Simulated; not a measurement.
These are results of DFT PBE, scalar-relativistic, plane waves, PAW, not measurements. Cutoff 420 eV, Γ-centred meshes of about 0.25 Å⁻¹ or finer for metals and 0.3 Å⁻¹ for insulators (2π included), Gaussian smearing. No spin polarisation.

Relaxed forms of Be3CdO4:

Cell 1.

```
CELL_PARAMETERS angstrom
8.65725 0.00000 0.00000
0.00000 3.95692 2.26186
0.00000 -3.95692 2.26186
ATOMIC_POSITIONS crystal
Be 0.50000 0.02761 0.02761
Be 0.57177 0.32903 0.66218
Be 0.42823 0.66218 0.32903
Be 0.00000 0.02761 0.02761
Be 0.07177 0.66218 0.32903
Be 0.92823 0.32903 0.66218
Cd 0.75000 0.66039 0.36502
Cd 0.25000 0.36502 0.66039
O 0.54133 0.36305 0.03158
O 0.45867 0.03158 0.36305
O 0.50000 0.68680 0.68680
O 0.95867 0.36305 0.03158
O 0.04133 0.03158 0.36305
O 0.00000 0.68680 0.68680
O 0.75000 0.23667 0.53708
O 0.25000 0.53708 0.23667
```

Cell 2.

```
CELL_PARAMETERS angstrom
5.96364 0.00000 0.00000
0.00000 5.08674 0.00000
0.00000 0.00000 4.72147
ATOMIC_POSITIONS crystal
Be 0.25614 0.65071 0.50407
Be 0.74386 0.65071 0.50407
Be 0.00000 0.20669 0.50211
Be 0.75614 0.34929 0.00407
Be 0.24386 0.34929 0.00407
Be 0.50000 0.79331 0.00211
Cd 0.50000 0.15604 0.49991
Cd 0.00000 0.84396 0.99991
O 0.20747 0.36675 0.35072
O 0.79253 0.36675 0.35072
O 0.50000 0.75187 0.35371
O 0.00000 0.85973 0.45970
O 0.70747 0.63325 0.85072
O 0.29253 0.63325 0.85072
O 0.00000 0.24813 0.85371
O 0.50000 0.14027 0.95970
```

Cell 3.

```
CELL_PARAMETERS angstrom
2.85670 0.00000 0.00000
0.00000 2.85670 0.00000
0.00000 0.00000 8.70016
ATOMIC_POSITIONS crystal
Be 0.50000 0.50000 0.70902
Be 0.00000 0.00000 0.50000
Be 0.50000 0.50000 0.29098
Cd 0.00000 0.00000 0.00000
O 0.00000 0.50000 0.60413
O 0.50000 0.00000 0.81050
O 0.50000 0.00000 0.39587
O 0.00000 0.50000 0.18950
```

Cell 4.

```
CELL_PARAMETERS angstrom
-2.12540 2.12540 3.96403
2.12540 -2.12540 3.96403
2.12540 2.12540 -3.96403
ATOMIC_POSITIONS crystal
Be 0.25000 0.75000 0.50000
Be 0.75000 0.25000 0.50000
Be 0.50000 0.50000 0.00000
Cd 0.00000 0.00000 0.00000
O 0.44064 0.84934 0.00000
O 0.84934 0.44064 0.00000
O 0.15066 0.15066 0.59130
O 0.55936 0.55936 0.40870
```

Their energies and Kohn–Sham gaps, in order of energy:

```json
{"row": "a", "ΔE (meV/atom)": "0", "gap on mesh (eV)": "2.03"}
{"row": "b", "ΔE (meV/atom)": "26", "gap on mesh (eV)": "2.73"}
{"row": "c", "ΔE (meV/atom)": "51", "gap on mesh (eV)": "1.80"}
{"row": "d", "ΔE (meV/atom)": "111", "gap on mesh (eV)": "3.00"}
```

**Question.** Which row belongs to which cell?

**Answer.** Row a is cell 1, row b is cell 2, row c is cell 3, row d is cell 4. Counting O atoms around Be and Cd (those within 1.25 times the shortest such distance or 1.15 times the sum of covalent radii; a plus sign parts nearer from farther groups; a slash parts the counts of unlike sites): cell 1 (Ama2, 9.7 Å³/atom) has Be 3/4, Cd 6; cell 2 (Pmn2_1, 9.0 Å³/atom) has Be 3+1/4, Cd 4+1; cell 3 (P-4m2, 8.9 Å³/atom) has Be 4, Cd 4; cell 4 (I-42m, 9.0 Å³/atom) has Be 4, Cd 4.

Gaps are read on each cell's k mesh and can be smaller between its points; Kohn–Sham gaps at this level usually fall short of measured ones. With atoms moved at random, cell 1 and cell 3 came back. Cell 2 and cell 4 had no clear such test and can be saddle points.

Wall-clock times, where recorded: PBE cell relaxation (4 runs, 8 to 16 atoms), 25 to 95 s each on one thread; PBE phonon run, 11 min on 3 threads. They ran on Intel Xeon 6975P-C (Granite Rapids). Launch command of the longest: `dft run input.yaml --threads 3 --pin off --max-ram 7680MiB --backend cpu --events-out ev --progress --plain --runs-dir out`. The times give a sense of scale, and aren't a controlled comparison. The hosts were shared, so the times are rough. The program was a development build.
